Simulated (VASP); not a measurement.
# CuI: GW0, energies updated in G, by functional

CuI, F-43m (no. 216), 2 atoms in the cell.

| Functional | Quasiparticle gap on the mesh (eV) | Gap of the starting point on the mesh (eV) | Quasiparticle gap at the zone centre (eV) | Starting gap at the zone centre (eV) | Correction of the gap between the band edges on the mesh (eV) |
|---|---|---|---|---|---|
| LDA | 2.43 | 0.96 | 2.43 | 0.96 | 1.48 |
| PBE | 2.42 | 1.11 | 2.42 | 1.11 | 1.31 |
| PBEsol | 2.42 | 0.99 | 2.42 | 0.99 | 1.42 |
| r2SCAN | 2.44 | 1.58 | 2.44 | 1.58 | 0.86 |
| HSE06 | 2.82 | 2.62 | 2.82 | 2.62 | 0.20 |
| PBE0 | 3.06 | 3.32 | 3.06 | 3.32 | -0.26 |
| B3LYP | 2.96 | 2.94 | 2.96 | 2.94 | 0.02 |
| RPBE | 2.48 | 1.25 | 2.48 | 1.25 | 1.22 |

Limits: spin-orbit coupling is left out, which can change the gap by several tenths of an eV or more with I; the gaps are those between levels on the mesh, so a band edge that lies off it isn't seen.

## Input of the first row

INCAR.step1:
```
SYSTEM = CuI
ALGO = Normal ; EDIFF = 1E-8
ENCUT = 500 ; GGA = CA
ISMEAR = 0 ; KPAR = 4
LASPH = .TRUE. ; LCHARG = .FALSE.
LREAL = .FALSE. ; LWAVE = .TRUE.
NELM = 150 ; PREC = Accurate
SIGMA = 0.05
```

INCAR.step2, as INCAR.step1 but for:
```
- ALGO = Normal
- NELM = 150
+ ALGO = Exact
+ ISTART = 1
+ LOPTICS = .TRUE.
+ NBANDS = 196
+ NELM = 1
```

INCAR.step3:
```
SYSTEM = CuI
ALGO = EVGW0 ; ENCUT = 500
ENCUTGW = 130 ; GGA = CA
ISMEAR = 0 ; ISTART = 1
KPAR = 4 ; LASPH = .TRUE.
LCHARG = .FALSE. ; LREAL = .FALSE.
LWAVE = .FALSE. ; NBANDS = 196
NBANDSGW = 17 ; NELMGW = 4
NOMEGA = 96 ; OMEGAMAX = 20
PREC = Accurate ; PRECFOCK = Fast
SIGMA = 0.05
```

KPOINTS:
```
k-points
0
Gamma
  4 4 4
```

POSCAR:
```
CuI
1.0
    0.0000000000      3.0315000000      3.0315000000
    3.0315000000      0.0000000000      3.0315000000
    3.0315000000      3.0315000000      0.0000000000
I Cu
1 1
Direct
    0.0000000000      0.0000000000      0.0000000000
    0.7500000000      0.7500000000      0.7500000000
```

Commands (each step's output is kept before the next begins):
```
cat potpaw_LDA.64/I_GW/POTCAR potpaw_LDA.64/Cu_GW/POTCAR > POTCAR
cp INCAR.step1 INCAR
mpirun -np 4 vasp_std > vasp.out
cp INCAR.step2 INCAR
mpirun -np 4 vasp_std > vasp.out
cp INCAR.step3 INCAR
mpirun -np 4 vasp_std > vasp.out
```

Changes of the last row against the first:
```
(all steps)
- GGA = CA
+ GGA = RP
- cat potpaw_LDA.64/I_GW/POTCAR potpaw_LDA.64/Cu_GW/POTCAR > POTCAR
+ cat potpaw_PBE.64/I_GW/POTCAR potpaw_PBE.64/Cu_GW/POTCAR > POTCAR
```

VASP 6.6.1 took 358 s on 4 cores (Intel Xeon Platinum 8559C (Emerald Rapids)), a shared host.
